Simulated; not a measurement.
Input

```yaml
crystal:
  lattice:
    - [-1.7012614398, 1.7012614398, 1.7012614398]
    - [1.7012614398, -1.7012614398, 1.7012614398]
    - [1.7012614398, 1.7012614398, -1.7012614398]
  atoms:
    - { symbol: Ga, position: [0.0, 0.0, 0.0] }
hamiltonian:
  xc: revpbe
  pseudopotentials:
    kind: paw
    paw:
      Ga: "pseudopotentials/Ga.paw"
basis:
  ecutwfc: 420
  fft_grid_basis: typed
kpoints:
  mp_grid: { grid: [21, 21, 21], shift: [0, 0, 0] }
magnetization:
  spin_polarized: false
scf:
  occupations: { method: fermi_dirac, width: 0.1 }
```

Output

```
Engine: dft, aarch64-unknown-linux-gnu
Pseudopotentials: kind: paw
Pseudopotential: Ga, paw, valence charge 13, recommended cutoff 420 eV (normal) 
Functional definition: revPBE
  parameter kappa = 1.245
  parameter beta = 0.06672455060314922
  exchange = pbe_x(kappa = kappa, mu = beta*pi^2/3)
  correlation = pbe_c(beta = beta)
Crystal: 1 atoms, lattice volume = 19.696 Å³
Basis set: ecut = 420 eV, 381 PW (Γ)
Bands: 11, of which v1, the nominal top of the filled ones, is band 7 counted from 1 (6 counted from 0)
Symmetry: 48 space group operations
Space group: Im-3m (ITA 229), of the structure as read, at distance tolerance 2.7e-5 Å
k-points: 286 of 9261
Non-local potential: Ga, projectors of the file, l = 0: 2, l = 1: 2, l = 2: 3, l = 3: 1
PAW form: soft (Blöchl's): semilocal exchange-correlation on the pseudo side does not see the compensation charge
PAW frozen core: Ga, regenerated for the run's functional, and the local potential with it (the file was generated under x = pbe(κ = 0.804, μ = 0.2195149727645171), c = pbe(β = 0.06672455060314922))
PAW one-centre angular grid: Ga, 590 points (default); XC on 64 Gauss nodes
Initial density: superposition of atomic densities (neutral atoms: chi_scale 0, normalization atom), corrected by the library's trained network
Initial wavefunctions: pseudopotential atomic-orbital guess
Functional: x = revpbe(κ = 1.245, μ = 0.2195149727645171), c = pbe(β = 0.06672455060314922)
SCF iter   1: F=—  HF=-3786.972998 eV  |F-HF|=—  |Δ(HF+E_count)|=         —  Δρ=3.88e-3  dr2=9.28e-4  ethr=1.77e-3  ⟨swp⟩=5.0  Hψ=18700  notcnv=0
SCF iter   2: F=—  HF=-3786.972672 eV  |F-HF|=—  |Δ(HF+E_count)|=   3.26e-4  Δρ=1.29e-3  dr2=1.76e-4  ethr=7.14e-6  ⟨swp⟩=2.1  Hψ=6912  notcnv=0
SCF iter   3: F=—  HF=-3786.972660 eV  |F-HF|=—  |Δ(HF+E_count)|=   1.19e-5  Δρ=7.84e-4  dr2=3.75e-5  ethr=1.35e-6  ⟨swp⟩=2.4  Hψ=5006  notcnv=0  defer=4
SCF iter   4: F=—  HF=-3786.972656 eV  |F-HF|=—  |Δ(HF+E_count)|=   3.66e-6  Δρ=3.63e-5  dr2=1.91e-7  ethr=2.89e-7  ⟨swp⟩=2.4  Hψ=4923  notcnv=0  defer=4
iter 5 did not close the SCF: its close was put off for the readings that it lacked (scf_convergence_deferred on its scf_iter line)
SCF iter   5: F=-3786.972656 eV  HF=-3786.972656 eV  |F-HF|=4.54e-8  |Δ(HF+E_count)|=   4.72e-8  Δρ=1.49e-5  dr2=2.77e-8  ethr=1.47e-9  ⟨swp⟩=2.0  Hψ=4931  notcnv=0  defer=4
SCF iter   6: F=-3786.972656 eV  HF=-3786.972656 eV  |F-HF|=1.17e-9  |Δ(HF+E_count)|=   1.77e-8  Δρ=2.45e-6  dr2=7.23e-10  ethr=2.13e-10  ⟨swp⟩=1.0  Hψ=8869  notcnv=0
SCF 1 converged in 6 iterations: F = -3786.972656 eV  dr2 = 7.23e-10
SCF converged after 6 iterations
Free energy (F): -3786.972656 eV
Harris-Foulkes:  -3786.972656 eV  (|F-HF|=1.17e-9)
Internal energy: -3786.959496 eV  (E = F + TS)
E sigma→0 (E₀):  -3786.966076 eV
Entropy (-TS):   -0.013160 eV (-13.160 meV/atom)
Fermi energy:    9.260765 eV
--- Per-component energies (eV) ---
  E_band       = -40.539315
  E_kinetic    = 113.987688
  E_local      = -1811.564291  (includes V_loc(G=0)·N_el)
  E_nonlocal   = 421.953251
  E_hartree    = 848.629554
  E_xc         = -69.192125
  E_vxc        = -57.649727  (∫ρ·V_xc dr)
  E_paw        = -1989.264412  (= ΣΔE_a)
  E_vpaw       = -404.526793  (= ΣTr[D̂ρ^β])
  E_aug_tail   = -0.000111  (compensation charges beyond the density's cutoff)
  E_ewald      = -1301.419681
  E_core_change = -0.089369  (= ΣΔE_core)
  E_smearing   = -0.013160  (= −TS)
  E_closure    = -0.000000  (closes the sum)
  Σ components = -3786.972656   (vs F -3786.972656, Δ=0.00e0)
```

Command:

```sh
dft run input.yaml --threads 2 --pin off --max-ram 5120MiB --backend cpu --events-out ev --progress --plain --runs-dir out
```

On 2 threads of Arm Neoverse V1 (shared host) this took about 1.9 s of wall time and 3.5 s of CPU time.
